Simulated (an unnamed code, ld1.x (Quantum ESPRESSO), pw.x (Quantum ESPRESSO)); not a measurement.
**From atom to crystal: RRKJ potential for aluminium**

| Item | Value |
| --- | --- |
| Element | aluminium |
| Generator | ld1.x (Quantum ESPRESSO) 7.5 |
| Type | norm-conserving RRKJ (Kleinman–Bylander form) |
| Functional | PBE |
| Relativity | scalar-relativistic |
| Frozen core | [Ne] |
| Valence charge | 3 |
| Reference configuration | 3s2 3p1 |
| Partial waves | 3s (bound): rc 2.00 bohr; 3d channel at 0.3 Ry: rc 1.55 bohr; 3p (bound): rc 1.65 bohr |
| Local potential | the p channel |
| Core correction | a·sin(br)/r model core, default radius (core density twice the valence density) |
| rho0 | 0.01 |

Atomic tests: cutoffs needed: 25 Ry and 40 Ry (the cutoffs (Ry, on a coarse ladder) from which the occupation-weighted sum of valence levels, in a spherical-Bessel basis at the reference potential, stays within 10 and 1 mRy of its value at 400 Ry); ghost test: no extra level below or beside the all-electron valence levels (s, d, p, f tested) (spherical-Bessel basis up to 400 Ry, 20 bohr box); largest excitation error: +17 meV (all-electron minus pseudo) for 3s0 3p3, out of 7 test configurations.

Crystal test: fcc Al in pw.x 7.5, no spin, 14³ k-points, Fermi–Dirac smearing 0.01 Ry, cutoffs 50/200 Ry. The lattice is a test structure that the element need not adopt, and mesh and smearing are coarse.

pw.x input:

```
&control
  calculation='scf', prefix='x', pseudo_dir='./', outdir='./tmp', tstress=.true., disk_io='none'
/
&system
  ibrav=0, nat=1, ntyp=1, ecutwfc=50, ecutrho=200, nbnd=8,
  occupations='smearing', smearing='fd', degauss=0.01
/
&electrons
  conv_thr=1e-09, mixing_beta=0.4, electron_maxstep=70
/
ATOMIC_SPECIES
Al 1.0 Al.UPF
CELL_PARAMETERS angstrom
  0.00000000 2.02172157 2.02172157
  2.02172157 0.00000000 2.02172157
  2.02172157 2.02172157 0.00000000
ATOMIC_POSITIONS crystal
Al 0.0000 0.0000 0.0000
K_POINTS automatic
14 14 14 0 0 0
```

```bash
pw.x < Al.scf.in > Al.scf.out
```

Task: How does the run end?

Result: It converges; the pressure is -0.61 GPa against -0.17 GPa from all-electron LAPW.  The log shows:

```
     using ibrav=0 with symmetry is DISCOURAGED, use correct ibrav instead
     lattice parameter (alat)  =       5.4030  a.u.
     unit-cell volume          =     111.5297 (a.u.)^3
     number of electrons       =         3.00
     number of Kohn-Sham states=            8
     kinetic-energy cutoff     =      50.0000  Ry
     charge density cutoff     =     200.0000  Ry
     scf convergence threshold =      1.0E-09
     Exchange-correlation= PBE
     number of k points=   104  Fermi-Dirac smearing, width (Ry)=  0.0100
     iteration #  1     ecut=    50.00 Ry     beta= 0.40
     total energy              =      -5.47242835 Ry
     estimated scf accuracy    <       0.00613004 Ry
     iteration #  2     ecut=    50.00 Ry     beta= 0.40
     total energy              =      -5.47180271 Ry
     estimated scf accuracy    <       0.00203860 Ry
     iteration #  3     ecut=    50.00 Ry     beta= 0.40
     total energy              =      -5.47185972 Ry
     estimated scf accuracy    <       0.00000299 Ry
     iteration #  4     ecut=    50.00 Ry     beta= 0.40
     total energy              =      -5.47186347 Ry
     estimated scf accuracy    <       0.00000006 Ry
     iteration #  5     ecut=    50.00 Ry     beta= 0.40
     total energy              =      -5.47186347 Ry
     estimated scf accuracy    <          5.1E-09 Ry
     iteration #  6     ecut=    50.00 Ry     beta= 0.40
     the Fermi energy is     7.9043 ev
!    total energy              =      -5.47186348 Ry
     estimated scf accuracy    <          3.4E-10 Ry
     smearing contrib. (-TS)   =      -0.00207250 Ry
     The total energy is F=E-TS. E is the sum of the following terms:
     one-electron contribution =       2.93783806 Ry
     hartree contribution      =       0.00718127 Ry
     xc contribution           =      -3.01450166 Ry
     ewald contribution        =      -5.40030864 Ry
     convergence has been achieved in   6 iterations
          total   stress  (Ry/bohr**3)                   (kbar)     P=       -6.12
     Message from routine punch:
     Nothing written, as per user request (disk_io='none')
```

Run time: one of the runs behind this took 3 s (wall time) on one thread of Intel Xeon Platinum 8488C. The machine was shared with other jobs.
